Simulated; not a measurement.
## What DFT gives for NaCaSc

```
Sc Ca Na
1.0
    -0.02417    4.28654    0.06156
     4.22260   -0.02417   -0.00736
     2.11273    2.01810   -8.15168
Sc Ca Na
2 2 2
Cartesian
  0.0128 2.0931 0.0084
  1.8941 4.2603 -0.0392
  2.2204 2.0326 -2.9234
  4.0481 4.1728 -5.3042
  2.2262 2.0089 -6.0321
  4.2297 4.3355 -2.0737
```

Method: BLYP, no spin polarisation; PAW, plane waves to 420 eV, 4×5×3 (shifted by 0.5, 0, 0 steps) mesh, fermi-dirac occupations (width 0.1 eV), atoms fixed.

Task: Is there a gap?

Result: It is a metal on this mesh, though the bands barely overlap, with about 8.9 states/eV a cell as the mean within 0.25 eV of the Fermi level.

Task: Where is the largest force?

Result: The largest is on Sc2: 1.52 eV/Å, components (1.49, -0.21, 0.22). It makes 141° with the line to a nearest neighbour, Na6 at 2.77 Å, pointing away from it.

Task: Is it stable against the elements?

Result: 0.60 eV an atom against the elements' usual phases (free molecules for gases, crystals otherwise, with no correction for O₂ or N₂), so at this geometry it isn't bound against them. Relaxing would lower it.

Task: What does the stress say?

Result: The pressure is 11.2 GPa (compression positive), so with the atoms held at these fractions the cell would first expand; the forces are large, so a full relaxation may end otherwise. The principal stresses 10.1, 11.3, 12.1 GPa differ, so its shape would change too.

Task: How is the charge shared?

Result: Bader charges in e: Na +0.21 to +0.37, Ca +0.43, Sc -0.72. In the mean Ca gives up most and Sc takes most.

Task: Describe some of the short contacts.

Result: Sc–Na at 2.77 Å: least valence density 0.11 e/Å³ and ELF 0.10 there. Sc–Sc at 2.85 Å: least valence density 0.14 e/Å³ and ELF 0.09 there. Ca–Na at 2.89 Å: least valence density 0.08 e/Å³ and ELF 0.07 there. Both are smooth PAW fields, read partly inside the augmentation spheres.

Origin: a known structure type with other elements, at an estimated volume, so it need not be a known compound. Caveats: many states at the Fermi level without spin polarisation, so a magnetic state may lie lower; the k mesh is coarse if the cell is a metal; atoms or cell far from equilibrium; forces of this functional can be a tenth off on these datasets.

Time and hardware: the run behind this (6 atoms in its input) took 55 s of wall time on 2 threads (processor not recorded). The program was a development build.
